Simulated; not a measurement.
A relaxed cell of Cd₄Te₃Se is given with its symmetry left out. The cell was found from a structure generator's guess, not taken from experiment.

These are results of DFT PBE, scalar-relativistic, plane waves, PAW, not measurements. Cutoff 420 eV, Γ-centred mesh, Gaussian smearing, no spin polarisation.

```
Cd Te Se
1.0
     4.60455    0.00000    0.00000
    -2.30228    3.98766    0.00000
     0.00000    0.00000   15.07150
Cd Te Se
4 3 1
Cartesian
  2.3023 1.3292 3.6070
  2.3023 1.3292 11.3646
  0.0000 2.6584 7.4892
  0.0000 2.6584 0.1671
  2.3023 1.3292 6.4805
  2.3023 1.3292 14.2275
  0.0000 2.6584 10.3534
  0.0000 2.6584 2.8548
```

The zero of energy is the elements' standard structures at the same level; no fitted shifts are applied.

Q: Find its symmetry and describe it.

A: P3m1 (No. 156), with Te and Se ordered on wurtzite sites. Conventional cell: a = 4.605 Å, c = 15.072 Å. Cd on its first site is surrounded by 3 Se at 2.76 Å and 1 Te at 2.87 Å; Cd on its second site is surrounded by 4 Te at 2.84–2.86 Å; Te on its first site has 4 Cd at 2.84–2.87 Å; around Se lie 4 Cd at 2.69–2.76 Å; 4 more sites not described.

Q: How far does it lie from the elements in energy?

A: −0.491 eV/atom. A negative formation energy is needed for stability but isn't enough: competing phases decide.

Q: Is it a metal?

A: No, the gap on the 12×12×4 mesh is 0.32 eV.

The last run used a 12×12×4 mesh (in the run's order of axes) for its 8-atom cell and Gaussian smearing of 0.02 eV. Spin–orbit coupling, which can matter for Te, is left out. Kohn–Sham gaps at this level usually fall short of measured ones. The missing spin–orbit coupling can work the other way here. The reference forms of Se and Te are held partly by dispersion forces, which this level lacks. Small gaps are read on the mesh alone, and bands can cross between its points. A later test with randomly moved atoms came back to the same energy, though modes that don't fit the test's cell weren't probed.

Wall times with 8 atoms in the input, where recorded: PBE single point, 4.1 s; PBE cell relaxation, 1.9 min. They ran on 4 threads of Arm Neoverse V2. Launch command: `dft run input.yaml --threads 4 --pin off --max-ram 8192MiB --backend cpu --events-out ev --progress --plain --runs-dir out`. This isn't a like-for-like benchmark. The hosts were shared, so the times are rough. The program was a development build.
